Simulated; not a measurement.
Method: DFT PBE, scalar-relativistic, plane waves, PAW. Settings: cutoff 420 eV, Γ-centred meshes spaced at most about 0.3 Å⁻¹, and about 0.25 Å⁻¹ or finer for metals (2π included), Gaussian smearing. No spin polarisation.

These are static total energies at zero pressure.

Question: Order these relaxed structures of Al4Cl by energy, lowest first, with the energy over the lowest of them.
A.

```
Al Cl
1.0
    -3.11730    3.11730    3.11730
     3.11730   -3.11730    3.11730
     3.11730    3.11730   -3.11730
Al Cl
4 1
Direct
  0.50000 0.50000 0.50000
  0.00000 0.00000 0.50000
  0.00000 0.50000 0.00000
  0.50000 0.00000 0.00000
  0.00000 0.00000 0.00000
```

B.

```
Al Cl
1.0
    -1.96795    1.96795    6.58569
     1.96795   -1.96795    6.58569
     1.96795    1.96795   -6.58569
Al Cl
4 1
Direct
  0.25000 0.75000 0.50000
  0.75000 0.25000 0.50000
  0.40062 0.40062 0.00000
  0.59938 0.59938 0.00000
  0.00000 0.00000 0.00000
```

C.

```
Al Cl
1.0
     4.98147    0.00000    0.00000
    -2.49073    4.31408    0.00000
     0.00000    0.00000    5.25109
Al Cl
4 1
Direct
  0.33333 0.66667 0.24760
  0.66667 0.33333 0.24760
  0.33333 0.66667 0.75240
  0.66667 0.33333 0.75240
  0.00000 0.00000 0.50000
```

D.

```
Al Cl
1.0
     5.08050    0.00000    0.00000
     0.00000    5.08050    0.00000
     0.00000    0.00000    5.08050
Al Cl
4 1
Direct
  0.50000 0.50000 0.50000
  0.00000 0.50000 0.50000
  0.50000 0.00000 0.50000
  0.50000 0.50000 0.00000
  0.00000 0.00000 0.00000
```

E.

```
Al Cl
1.0
     4.89078    0.00000    0.00000
     0.00000    4.89078    0.00000
     0.00000    0.00000    4.89078
Al Cl
4 1
Direct
  0.00000 0.00000 0.00000
  0.50000 0.50000 0.00000
  0.50000 0.00000 0.50000
  0.00000 0.50000 0.50000
  0.50000 0.50000 0.50000
```

Answer: B (0 meV/atom), C (179 meV/atom), D (357 meV/atom), A (484 meV/atom), E (633 meV/atom). Forms: B I4/mmm; C P6/mmm; D Pm-3m; A Im-3m; E Pm-3m. Counting Al atoms around Cl (those within 1.25 times the shortest such distance or 1.15 times the sum of covalent radii, 1.27 where that leaves under three; a plus sign parts nearer from farther groups; the shortest distance is added where it exceeds 1.18 times the sum of covalent radii): B has Cl 8+8 from 3.1 Å; C has Cl 12 from 3.2 Å; D has Cl 12+8 from 3.6 Å; A has Cl 8 from 2.7 Å; E has Cl 6. All come from invented guesses. Even the lowest of the cells shown lies +0.07 eV/atom against the elements.

Cells relaxed within their symmetry can be saddle points. Some structure types and database cells were kept out of the candidates from the start, so a known form may be missing.
